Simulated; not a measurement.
**Zr, A15: geometry optimisation**

These are results of DFT, LDA (PW92), plane waves (420 eV) with PAW, scalar-relativistic, not measurements. The PAW files were generated under PBE, with cores re-solved for the functional.

k-point mesh 5×5×5, Fermi-Dirac smearing 0.1 eV, no spin polarisation. Cell and atoms relax.

Starting structure:

```
CELL_PARAMETERS angstrom
5.71078 0.00000 0.00000
0.00000 5.71078 0.00000
0.00000 0.00000 5.71078
ATOMIC_POSITIONS crystal
Zr 0.00000 0.00000 0.00000
Zr 0.50000 0.50000 0.50000
Zr 0.25000 0.00000 0.50000
Zr 0.75000 0.00000 0.50000
Zr 0.50000 0.25000 0.00000
Zr 0.50000 0.75000 0.00000
Zr 0.00000 0.50000 0.25000
Zr 0.00000 0.50000 0.75000
```

Q: The pressure at the start is -7.3 GPa. By how much does the volume change?

A: From 23.28 to 21.33 Å³ per atom, -8.4 %. The final cell has a = 5.547 Å.

Q: How much energy does the relaxation gain?

A: 47.3 meV per atom.

Path of the relaxation (the plane waves are chosen anew near the end, which can shift the energy a little):

```csv
step,E − E(final) (meV/atom),V (Å³/atom),P (GPa),max force (eV/Å)
0,47.31,23.281,-7.29,0.000
1,25.31,20.039,6.67,0.000
2,0.13,21.467,-0.62,0.000
3,-0.15,21.332,-0.02,0.000
4,0.00,21.332,-0.02,0.000
```

Run time: the run behind this (8 atoms in its input) took 25 s of wall time on 2 threads (processor not recorded). The program was a development build.
